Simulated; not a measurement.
Structure: LaScN2, ordered on the wurtzite lattice (C2/m) with 8 atoms a cell (no longer in that coordination), at its r2SCAN minimum. It is monoclinic, C2/m (No. 12); a = 12.552 Å, b = 3.897 Å, c = 6.968 Å, β = 123.6° in the conventional setting, 17.74 Å³ an atom. Sc is surrounded by 4 N at 2.07–2.20 Å; N is surrounded by 3 Sc at 2.16–2.20 Å and 2 La at 2.64–2.66 Å; N is surrounded by 1 Sc at 2.07 Å and 3 La at 2.34–2.57 Å; La is surrounded by 5 N at 2.34–2.66 Å.

```
Sc N La
1.0
     6.24498   -1.94858   -0.62237
     6.24498    1.94858   -0.62237
    -3.26287    0.00000    6.15720
Sc N La
2 4 2
Direct
  0.00194 0.00194 0.34309
  0.31056 0.31056 0.96941
  0.79679 0.79679 0.10081
  0.01192 0.01192 0.64937
  0.30058 0.30058 0.66313
  0.51571 0.51571 0.21169
  0.54481 0.54481 0.86108
  0.76769 0.76769 0.45142
```

The questions ask for values computed with a plane-wave code on this geometry. (Calculated; non-magnetic; the phase may be known or hypothetical.)

Given (8×8×4 mesh): r2SCAN gives an indirect gap of 1.54 eV, from k = (0.240, -0.245, -1/2) to k = (1/3, -0.339, 0); the least direct gap is 1.92 eV at C₂–Y₂ (0.20 of the way from C₂).

(1) What does HSE06 give for the gap (4×4×4 mesh)?

(2) What does PBE0 give for the gap (4×4×4 mesh)?

(3) Roughly how does the cost of the PBE+SOC run (8×8×4) compare with r2SCAN's (8×8×4)?

(4) What do these levels agree on?

Answers

(1) HSE06 gives an indirect gap of 2.15 eV, from k = (0.240, -0.245, -1/2) to k = (1/3, -0.339, 0); the least direct gap is 2.57 eV at C₂–Y₂ (0.20 of the way from C₂). The gap differs by +0.61 eV from r2SCAN's.

(2) With PBE0 the valence top lies at k = (0.240, -0.245, -1/2) and the conduction bottom at k = (1/3, -0.339, 0), 2.85 eV higher; the smallest vertical gap, at C₂–Y₂ (0.20 of the way from C₂), is 3.26 eV. The gap differs by +1.31 eV from r2SCAN's.

(3) About 4 times as much (5 core-minutes against 80 core-seconds, on 4 threads of Arm Neoverse V2 (shared host)).

(4) r2SCAN covers 31 % of the step from PBE to HSE06, while HSE06 needs about 10 times r2SCAN's rough cost (on a coarser mesh). For gaps to 0.1 eV, spin-orbit coupling (up to 0.01 eV here) can be left out. Among these functionals the gap stays indirect.

Only the levels marked +SOC include spin-orbit coupling.

Where an edge lies off the special points, it is a point of the mesh or the k point where a search put PBE's edge or least direct gap, reused for the other functionals, whose own edges may lie a little apart.

Coordinates of k points refer to the reciprocal vectors of the primitive cell of the runs.

The meshes of the hybrids are coarse, so their gaps aren't converged to the digits shown.
